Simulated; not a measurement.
# Aluminium, fcc under LDA: convergence with the k-point mesh, part 2 of 2

Aim: find which k-point mesh is enough for energy and pressure. The geometry was relaxed under LDA beforehand and stays fixed; 7 values are run, from 2×2×2 to 20×20×20. Wanted are the values from which on the energy stays within 10 and 1 meV/atom, and the pressure within 0.5 GPa, of the last run. Within the series other settings stay, but some runs also write fields, which adds to their time. Spin polarisation is left out.

DFT LDA, plane waves with PAW, scalar-relativistic.

**6. Run at 8×8×8**

The run at 8×8×8.

File input.yaml:

```yaml
crystal:
  lattice:
    - [0.0, 1.9916090303, 1.9916090303]
    - [1.9916090303, 0.0, 1.9916090303]
    - [1.9916090303, 1.9916090303, 0.0]
  atoms:
    - { symbol: Al, position: [0.0, 0.0, 0.0] }
hamiltonian:
  xc: lda
  pseudopotentials:
    kind: paw
    paw:
      Al: "pseudopotentials/Al.paw"
basis:
  ecutwfc: 420
  fft_grid_basis: typed
kpoints:
  mp_grid: { grid: [8, 8, 8], shift: [0, 0, 0] }
magnetization:
  spin_polarized: false
scf:
  occupations: { method: fermi_dirac, width: 0.1 }
  lower_state_search: "off"
output:
  stress: true
  write_density: true
  write_potential: true
  elf: true
  volumetric_format: npy
```

The run is started by

```sh
$ dft run input.yaml --threads 2 --pin off --max-ram 5120MiB --backend cpu --events-out ev --progress --plain --runs-dir out
```

Log:

```text
Warning: <dir> the record states the generating functional pbe (its physics header spells it `PBE`), which answers neither for hamiltonian.xc's functional nor for the lda family's — results may be inconsistent (PPs are generated against a specific XC)
Warning: RAYON_NUM_THREADS=2 ignored (pool sized by the plan → 2); use --threads N
Engine: dft, aarch64-unknown-linux-gnu
Pseudopotentials: kind: paw
Pseudopotential: Al, paw, valence charge 3, recommended cutoff 420 eV (normal), <dir>
Functional definition: SPW92
  exchange = slater_x
  correlation = pw_c
Crystal: 1 atoms, lattice volume = 15.799 Å³
Basis set: ecut = 420 eV, 331 PW (Γ)
Bands: 6, of which v1, the nominal top of the filled ones, is band 2 counted from 1 (1 counted from 0)
Symmetry: 48 space group operations
Space group: Fm-3m (ITA 225), of the structure as read, at distance tolerance 2.5e-5 Å
k-points: 29 of 512
Non-local potential: Al, projectors of the file, l = 0: 2, l = 1: 2, l = 2: 1
PAW form: soft (Blöchl's): semilocal exchange-correlation on the pseudo side does not see the compensation charge
PAW frozen core: Al, regenerated for the run's functional, and the local potential with it (the file was generated under x = pbe(κ = 0.804, μ = 0.2195149727645171), c = pbe(β = 0.06672455060314922))
PAW one-centre angular grid: Al, 110 points (default); XC on 64 Gauss nodes
Initial density: superposition of atomic densities (neutral atoms: chi_scale 0, normalization atom), corrected by the library's trained network
Initial wavefunctions: pseudopotential atomic-orbital guess
Functional: x = slater, c = lda
SCF iter   1: F=—  HF=-512.879744 eV  |F-HF|=—  |Δ(HF+E_count)|=         —  Δρ=3.67e-3  dr2=2.13e-3  ethr=1.77e-3  ⟨swp⟩=4.7  Hψ=1516  notcnv=0
preconditioner: auto → none  [insulator: Δε(μ)=0.482 eV  Ē_g=13.499 eV  σ=0.100 eV  W_gap=0.81  n_scr=0 (ndim 8)  ℏωp=16.2 eV  f_vac=0.000  D(μ)=0.34/eV (n_scr^D=0)  ε∞_Penn≈2.4]
SCF iter   2: F=—  HF=-512.878982 eV  |F-HF|=—  |Δ(HF+E_count)|=   7.62e-4  Δρ=1.64e-3  dr2=4.13e-4  ethr=7.09e-5  ⟨swp⟩=1.0  Hψ=406  notcnv=0
SCF iter   3: F=—  HF=-512.878806 eV  |F-HF|=—  |Δ(HF+E_count)|=   1.76e-4  Δρ=4.27e-5  dr2=1.31e-7  ethr=1.38e-5  ⟨swp⟩=1.9  Hψ=203  notcnv=0
SCF iter   4: F=—  HF=-512.878807 eV  |F-HF|=—  |Δ(HF+E_count)|=   5.21e-7  Δρ=5.37e-6  dr2=1.75e-9  ethr=4.37e-9  ⟨swp⟩=1.3  Hψ=174  notcnv=0
iter 5 did not close the SCF: its close was put off for the readings that it lacked (scf_convergence_deferred on its scf_iter line)
SCF iter   5: F=-512.878807 eV  HF=-512.878807 eV  |F-HF|=9.09e-13  |Δ(HF+E_count)|=   1.32e-9  Δρ=1.46e-7  dr2=1.48e-12  ethr=5.82e-11  ⟨swp⟩=2.0  Hψ=208  notcnv=0
SCF iter   6: F=-512.878807 eV  HF=-512.878807 eV  |F-HF|=0.00e0  |Δ(HF+E_count)|=  3.98e-12  Δρ=3.28e-9  dr2=3.93e-16  ethr=1.00e-12  ⟨swp⟩=3.9  Hψ=656  notcnv=0
SCF 1 converged in 6 iterations: F = -512.878807 eV  dr2 = 3.93e-16
SCF converged after 6 iterations
Free energy (F): -512.878807 eV
Harris-Foulkes:  -512.878807 eV  (|F-HF|=0.00e0)
Internal energy: -512.866610 eV  (E = F + TS)
E sigma→0 (E₀):  -512.872708 eV
Entropy (-TS):   -0.012197 eV (-12.197 meV/atom)
Fermi energy:    8.153713 eV
--- Per-component energies (eV) ---
  E_band       = 11.015622
  E_kinetic    = 23.529799
  E_local      = 9.931009  (includes V_loc(G=0)·N_el)
  E_nonlocal   = 11.037950
  E_hartree    = 0.111701
  E_xc         = -39.624388
  E_vxc        = -29.661419  (∫ρ·V_xc dr)
  E_paw        = -443.322532  (= ΣΔE_a)
  E_vpaw       = -4.045113  (= ΣTr[D̂ρ^β])
  E_aug_tail   = -0.000004  (compensation charges beyond the density's cutoff)
  E_ewald      = -74.585861
  E_core_change = 0.055717  (= ΣΔE_core)
  E_smearing   = -0.012197  (= −TS)
  E_closure    = 0.000000  (closes the sum)
  Σ components = -512.878807   (vs F -512.878807, Δ=0.00e0)
--- Stress (GPa, compression-positive) ---
        0.207786       0.000000      -0.000000
        0.000000       0.207786      -0.000000
        0.000000       0.000000       0.207786
  P = ⅓ Tr σ = 0.2078 GPa (2.078 kbar)
--- Band table (eV; the first three rows and the last of 29) ---
  k-point 0: bands = ["-3.2035", "20.8855", "20.8855", "20.8855", "22.6651", "22.6651"]
  k-point 1: bands = ["-2.7680", "16.6449", "20.0250", "20.0250", "23.2689", "24.1238"]
  k-point 2: bands = ["-1.4699", "11.6974", "19.2812", "19.2812", "22.9067", "23.1434"]
  k-point 28: bands = ["7.3148", "7.3148", "8.3232", "9.4316", "24.2442", "24.2442"]
```

Run time: 0.32 s. Hardware: 2 threads of Arm Neoverse V1, shared host; peak memory 0.24 GiB.

**7. Run at 11×11×11**

The run at 11×11×11.

Edit input.yaml of step 6 so:

```diff
@@ -17,3 +17,3 @@
 kpoints:
-  mp_grid: { grid: [8, 8, 8], shift: [0, 0, 0] }
+  mp_grid: { grid: [11, 11, 11], shift: [0, 0, 0] }
 magnetization:
```

The run is started by

```sh
$ dft run input.yaml --threads 2 --pin off --max-ram 5120MiB --backend cpu --events-out ev --progress --plain --runs-dir out
```

Log:

```text
Warning: <dir> the record states the generating functional pbe (its physics header spells it `PBE`), which answers neither for hamiltonian.xc's functional nor for the lda family's — results may be inconsistent (PPs are generated against a specific XC)
Warning: RAYON_NUM_THREADS=2 ignored (pool sized by the plan → 2); use --threads N
[... 6 set-up lines as earlier in the session ...]
Crystal: 1 atoms, lattice volume = 15.799 Å³
Basis set: ecut = 420 eV, 331 PW (Γ)
Bands: 6, of which v1, the nominal top of the filled ones, is band 2 counted from 1 (1 counted from 0)
[... 2 set-up lines as earlier in the session ...]
k-points: 56 of 1331
[... 7 set-up lines as earlier in the session ...]
SCF iter   1: F=—  HF=-512.893277 eV  |F-HF|=—  |Δ(HF+E_count)|=         —  Δρ=3.53e-3  dr2=1.85e-3  ethr=1.77e-3  ⟨swp⟩=4.8  Hψ=2933  notcnv=0
preconditioner: auto → none  [metal: Δε(μ)=0.042 eV  Ē_g=13.496 eV  σ=0.100 eV  W_gap=0.10  n_scr=0 (ndim 8)  ℏωp=16.2 eV  f_vac=0.000  D(μ)=0.38/eV (n_scr^D=0)]
SCF iter   2: F=—  HF=-512.892615 eV  |F-HF|=—  |Δ(HF+E_count)|=   6.62e-4  Δρ=1.61e-3  dr2=3.73e-4  ethr=6.16e-5  ⟨swp⟩=1.0  Hψ=784  notcnv=0
SCF iter   3: F=—  HF=-512.892461 eV  |F-HF|=—  |Δ(HF+E_count)|=   1.54e-4  Δρ=4.04e-5  dr2=1.26e-7  ethr=1.24e-5  ⟨swp⟩=2.0  Hψ=397  notcnv=0
SCF iter   4: F=—  HF=-512.892462 eV  |F-HF|=—  |Δ(HF+E_count)|=   6.16e-8  Δρ=4.83e-6  dr2=1.95e-9  ethr=4.20e-9  ⟨swp⟩=1.1  Hψ=323  notcnv=0
iter 5 did not close the SCF: its close was put off for the readings that it lacked (scf_convergence_deferred on its scf_iter line)
SCF iter   5: F=-512.892462 eV  HF=-512.892462 eV  |F-HF|=1.14e-13  |Δ(HF+E_count)|=  6.98e-10  Δρ=9.65e-8  dr2=7.24e-13  ethr=6.49e-11  ⟨swp⟩=1.3  Hψ=333  notcnv=0
SCF iter   6: F=-512.892462 eV  HF=-512.892462 eV  |F-HF|=3.41e-13  |Δ(HF+E_count)|=  9.09e-13  Δρ=5.80e-9  dr2=4.22e-15  ethr=1.00e-12  ⟨swp⟩=4.1  Hψ=1257  notcnv=0
SCF 1 converged in 6 iterations: F = -512.892462 eV  dr2 = 4.22e-15
SCF converged after 6 iterations
Free energy (F): -512.892462 eV
Harris-Foulkes:  -512.892462 eV  (|F-HF|=3.41e-13)
Internal energy: -512.880261 eV  (E = F + TS)
E sigma→0 (E₀):  -512.886361 eV
Entropy (-TS):   -0.012200 eV (-12.200 meV/atom)
Fermi energy:    8.208246 eV
--- Per-component energies (eV) ---
  E_band       = 10.997201
  E_kinetic    = 23.492583
  E_local      = 9.940951  (includes V_loc(G=0)·N_el)
  E_nonlocal   = 11.051952
  E_hartree    = 0.106506
  E_xc         = -39.623393
  E_vxc        = -29.658735  (∫ρ·V_xc dr)
  E_paw        = -443.318712  (= ΣΔE_a)
  E_vpaw       = -4.042559  (= ΣTr[D̂ρ^β])
  E_aug_tail   = -0.000004  (compensation charges beyond the density's cutoff)
  E_ewald      = -74.585861
  E_core_change = 0.055717  (= ΣΔE_core)
  E_smearing   = -0.012200  (= −TS)
  E_closure    = 0.000000  (closes the sum)
  Σ components = -512.892462   (vs F -512.892462, Δ=0.00e0)
--- Stress (GPa, compression-positive) ---
        0.157813      -0.000000      -0.000000
       -0.000000       0.157813      -0.000000
        0.000000      -0.000000       0.157813
  P = ⅓ Tr σ = 0.1578 GPa (1.578 kbar)
--- Band table (eV; the first three rows and the last of 56) ---
  k-point 0: bands = ["-3.2050", "20.8828", "20.8828", "20.8828", "22.6632", "22.6632"]
  k-point 1: bands = ["-2.9744", "18.0353", "20.3123", "20.3123", "23.3147", "23.5747"]
  k-point 2: bands = ["-2.2852", "14.3418", "19.6107", "19.6107", "23.0892", "24.3130"]
  k-point 55: bands = ["6.7559", "7.0150", "8.4861", "10.4600", "22.3601", "25.2737"]
```

Run time: 0.44 s. Hardware: 2 threads of Arm Neoverse V1, shared host; peak memory 0.24 GiB.

**8. Run at 20×20×20**

The run at 20×20×20.

Edit input.yaml of step 7 so:

```diff
@@ -17,3 +17,3 @@
 kpoints:
-  mp_grid: { grid: [11, 11, 11], shift: [0, 0, 0] }
+  mp_grid: { grid: [20, 20, 20], shift: [0, 0, 0] }
 magnetization:
@@ -25,5 +25 @@
   stress: true
-  write_density: true
-  write_potential: true
-  elf: true
-  volumetric_format: npy
```

The run is started by

```sh
$ dft run input.yaml --threads 2 --pin off --max-ram 5120MiB --backend cpu --events-out ev --progress --plain --runs-dir out
```

Log:

```text
Warning: <dir> the record states the generating functional pbe (its physics header spells it `PBE`), which answers neither for hamiltonian.xc's functional nor for the lda family's — results may be inconsistent (PPs are generated against a specific XC)
Warning: RAYON_NUM_THREADS=2 ignored (pool sized by the plan → 2); use --threads N
[... 6 set-up lines as earlier in the session ...]
Crystal: 1 atoms, lattice volume = 15.799 Å³
Basis set: ecut = 420 eV, 331 PW (Γ)
Bands: 6, of which v1, the nominal top of the filled ones, is band 2 counted from 1 (1 counted from 0)
[... 2 set-up lines as earlier in the session ...]
k-points: 256 of 8000
[... 7 set-up lines as earlier in the session ...]
SCF iter   1: F=—  HF=-512.884832 eV  |F-HF|=—  |Δ(HF+E_count)|=         —  Δρ=3.43e-3  dr2=1.72e-3  ethr=1.77e-3  ⟨swp⟩=4.8  Hψ=13436  notcnv=0
preconditioner: auto → none  [metal: Δε(μ)=0.034 eV  Ē_g=13.492 eV  σ=0.100 eV  W_gap=0.08  n_scr=0 (ndim 8)  ℏωp=16.2 eV  f_vac=0.000  D(μ)=0.41/eV (n_scr^D=0)]
SCF iter   2: F=—  HF=-512.884216 eV  |F-HF|=—  |Δ(HF+E_count)|=   6.17e-4  Δρ=1.56e-3  dr2=3.45e-4  ethr=5.75e-5  ⟨swp⟩=1.0  Hψ=3584  notcnv=0
SCF iter   3: F=—  HF=-512.884073 eV  |F-HF|=—  |Δ(HF+E_count)|=   1.43e-4  Δρ=4.20e-5  dr2=1.32e-7  ethr=1.15e-5  ⟨swp⟩=2.0  Hψ=1832  notcnv=0
SCF iter   4: F=—  HF=-512.884073 eV  |F-HF|=—  |Δ(HF+E_count)|=   1.57e-7  Δρ=4.96e-6  dr2=2.10e-9  ethr=4.39e-9  ⟨swp⟩=1.2  Hψ=1513  notcnv=0
iter 5 did not close the SCF: its close was put off for the readings that it lacked (scf_convergence_deferred on its scf_iter line)
SCF iter   5: F=-512.884073 eV  HF=-512.884073 eV  |F-HF|=3.41e-13  |Δ(HF+E_count)|=  7.07e-10  Δρ=1.08e-7  dr2=1.04e-12  ethr=7.01e-11  ⟨swp⟩=1.6  Hψ=1655  notcnv=0
SCF iter   6: F=-512.884073 eV  HF=-512.884073 eV  |F-HF|=0.00e0  |Δ(HF+E_count)|=  2.27e-13  Δρ=4.48e-9  dr2=2.66e-15  ethr=1.00e-12  ⟨swp⟩=1.0  Hψ=3706  notcnv=0
SCF 1 converged in 6 iterations: F = -512.884073 eV  dr2 = 2.66e-15
SCF converged after 6 iterations
Free energy (F): -512.884073 eV
Harris-Foulkes:  -512.884073 eV  (|F-HF|=0.00e0)
Internal energy: -512.870661 eV  (E = F + TS)
E sigma→0 (E₀):  -512.877367 eV
Entropy (-TS):   -0.013412 eV (-13.412 meV/atom)
Fermi energy:    8.223605 eV
--- Per-component energies (eV) ---
  E_band       = 11.006550
  E_kinetic    = 23.507963
  E_local      = 9.951178  (includes V_loc(G=0)·N_el)
  E_nonlocal   = 11.031106
  E_hartree    = 0.106742
  E_xc         = -39.621074
  E_vxc        = -29.657244  (∫ρ·V_xc dr)
  E_paw        = -443.316429  (= ΣΔE_a)
  E_vpaw       = -4.039933  (= ΣTr[D̂ρ^β])
  E_aug_tail   = -0.000004  (compensation charges beyond the density's cutoff)
  E_ewald      = -74.585861
  E_core_change = 0.055717  (= ΣΔE_core)
  E_smearing   = -0.013412  (= −TS)
  E_closure    = 0.000000  (closes the sum)
  Σ components = -512.884073   (vs F -512.884073, Δ=0.00e0)
--- Stress (GPa, compression-positive) ---
        0.029163       0.000000       0.000000
        0.000000       0.029163       0.000000
        0.000000      -0.000000       0.029163
  P = ⅓ Tr σ = 0.0292 GPa (0.292 kbar)
```

Run time: 0.92 s. Hardware: 2 threads of Arm Neoverse V1, shared host; peak memory 0.27 GiB.

**9. Convergence table**

Energies count from the run at 20×20×20.

```tsv
k-mesh	k-points	E(σ → 0) (meV/atom)	P (GPa)	SCF cycles	CPU time
2×2×2	3	-685.42	-5.07	6	0.27 s
4×4×4	8	286.05	1.19	6	0.28 s
5×5×5	10	60.22	1.91	6	0.29 s
7×7×7	20	-49.34	-0.28	6	0.36 s
8×8×8	29	4.66	0.21	6	0.49 s
11×11×11	56	-8.99	0.16	6	0.71 s
20×20×20	256	0.00	0.03	6	1.6 s
```

**10. Outcome**

This closing draws on all 2 parts.

| quantity | value |
| --- | --- |
| E(σ → 0) stays within 10 meV/atom of 20×20×20 | from 8×8×8 on |
| E(σ → 0) stays within 1 meV/atom | not reached before 20×20×20 |
| pressure stays within 0.5 GPa | from 7×7×7 on |
| pressure at 20×20×20 | 0.03 GPa |
| CPU time, dearest over cheapest | 6.1 |
| energy of a separate run on a finer mesh (22×22×22) | -1.8 meV/atom from 20×20×20 |

What this shows: At 2×2×2 the energy differs by -685.4 meV/atom and the pressure by -5.1 GPa. Convergence in k is not monotonic; the energy swings about its limit. The energy has not settled to 1 meV/atom before the last mesh. A Fermi surface needs many points. The yardstick itself is unsettled by 1.8 meV/atom against the finer mesh, so the thresholds above hold only within this series. The cell taken over is 5 % smaller than the measured one (16.60 Å³/atom, COD).
